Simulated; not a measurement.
Below is a relaxed structure of ZnCd3S4. The cell was found from a structure generator's guess, not taken from experiment.

Level of theory: DFT PBE, scalar-relativistic, plane waves, PAW. Cutoff 420 eV, Γ-centred mesh, Gaussian smearing, no spin polarisation.

```cif
data_structure
_symmetry_space_group_name_H-M 'P 1'
_symmetry_Int_Tables_number 1
_cell_length_a 4.0870
_cell_length_b 4.0870
_cell_length_c 11.7078
_cell_angle_alpha 90.000
_cell_angle_beta 90.000
_cell_angle_gamma 90.000
_cell_volume 195.57
loop_
_atom_site_label
_atom_site_type_symbol
_atom_site_fract_x
_atom_site_fract_y
_atom_site_fract_z
_atom_site_occupancy
Zn1 Zn 0.00000 0.00000 0.00000 1
Cd1 Cd 0.50000 0.50000 0.23825 1
Cd2 Cd 0.00000 0.00000 0.50000 1
Cd3 Cd 0.50000 0.50000 0.76175 1
S1 S 0.50000 0.00000 0.36912 1
S2 S 0.00000 0.50000 0.63088 1
S3 S 0.50000 0.00000 0.89306 1
S4 S 0.00000 0.50000 0.10694 1
```

Formation energies are uncorrected and refer to the elements' standard structures at the same level.

Question: What space group does it have?

Answer: P-4m2 (No. 115), with Zn and Cd ordered on zinc blende sites. Conventional cell: a = 4.087 Å, c = 11.708 Å. Zn has 4 S at 2.40 Å; Cd on a site of symmetry 2mm has 4 S at 2.55–2.56 Å; Cd on a site of symmetry -4m2 is surrounded by 4 S at 2.55 Å; S on its first site has 4 Cd at 2.55 Å; 1 more site not described.

Question: What is its formation energy per atom?

Answer: −0.686 eV/atom. A negative formation energy is needed for stability but isn't enough: competing phases decide.

Question: Is it a metal?

Answer: No, the gap on the 8×8×4 mesh is 1.17 eV.

The last run used an 8×8×4 mesh (in the run's order of axes) for its 8-atom cell and Gaussian smearing of 0.02 eV. Kohn–Sham gaps at this level usually fall short of measured ones. The reference form of S is held partly by dispersion forces, which this level lacks. A later test with randomly moved atoms came back to the same energy, though modes that don't fit the test's cell weren't probed.

Wall times with 8 atoms in the input, where recorded: PBE single point, 12 s; PBE cell relaxation (2 runs), 62 s to 4.1 min each. They ran on one thread of Intel Xeon Platinum 8259CL (Skylake/Cascade Lake). Launch command: `dft run input.yaml --threads 1 --pin off --max-ram 2560MiB --backend cpu --events-out ev --progress --plain --runs-dir out`. The times give a sense of scale, and aren't a controlled comparison. The hosts were shared, and the program was a development build.
